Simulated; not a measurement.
# AlC: before and after

Level of theory: DFT PBE, scalar-relativistic, plane waves, PAW. All cells share a 420 eV cutoff and Γ-centred k meshes spaced at most 0.3 Å⁻¹ (0.19 for metals, 2π included).

The start was the CuAu (L1_0) type (P4/mmm, No. 123), relaxed within its symmetry, which ended in Pm-3m (No. 221). A cell of 8 atoms (4 times the primitive one) was then disturbed at random, relaxed without symmetry and relaxed once more on a fine mesh. For metals, differences of a few meV/atom aren't resolved.

Before:

```cif
data_structure
_symmetry_space_group_name_H-M 'Pm-3m'
_symmetry_Int_Tables_number 221
_cell_length_a 2.6962
_cell_length_b 2.6962
_cell_length_c 2.6962
_cell_angle_alpha 90.000
_cell_angle_beta 90.000
_cell_angle_gamma 90.000
_cell_volume 19.60
loop_
_atom_site_label
_atom_site_type_symbol
_atom_site_symmetry_multiplicity
_atom_site_Wyckoff_symbol
_atom_site_fract_x
_atom_site_fract_y
_atom_site_fract_z
_atom_site_occupancy
Al1 Al 1 b 0.50000 0.50000 0.50000 1
C1 C 1 a 0.00000 0.00000 0.00000 1
```

After:

```cif
data_structure
_symmetry_space_group_name_H-M 'Fm-3m'
_symmetry_Int_Tables_number 225
_cell_length_a 4.2698
_cell_length_b 4.2698
_cell_length_c 4.2698
_cell_angle_alpha 90.000
_cell_angle_beta 90.000
_cell_angle_gamma 90.000
_cell_volume 77.84
loop_
_atom_site_label
_atom_site_type_symbol
_atom_site_symmetry_multiplicity
_atom_site_Wyckoff_symbol
_atom_site_fract_x
_atom_site_fract_y
_atom_site_fract_z
_atom_site_occupancy
Al1 Al 4 b 0.50000 0.00000 0.00000 1
C1 C 4 a 0.00000 0.00000 0.00000 1
```

Question: Is this a distortion of the same structure or a reconstruction, and what lowers the energy?

Answer: A reconstruction, from Pm-3m (No. 221) to Fm-3m (No. 225). The Al–Al bonds of 2.70 Å break; Al–C bonds form, at 2.13 Å where the closest pair was 2.33 Å apart. The result is the rock salt structure.

Question: What does it gain?

Answer: 828 meV/atom, with the volume going from 9.80 to 9.73 Å³/atom. Against the elements the energy goes from 1.32 to 0.49 eV/atom, so the compound stays hypothetical.

Cost: 4 runs of about 6.7 core-minutes in all, on Intel Xeon Processor @ 2.50GHz (Skylake/Cascade Lake) (shared hosts).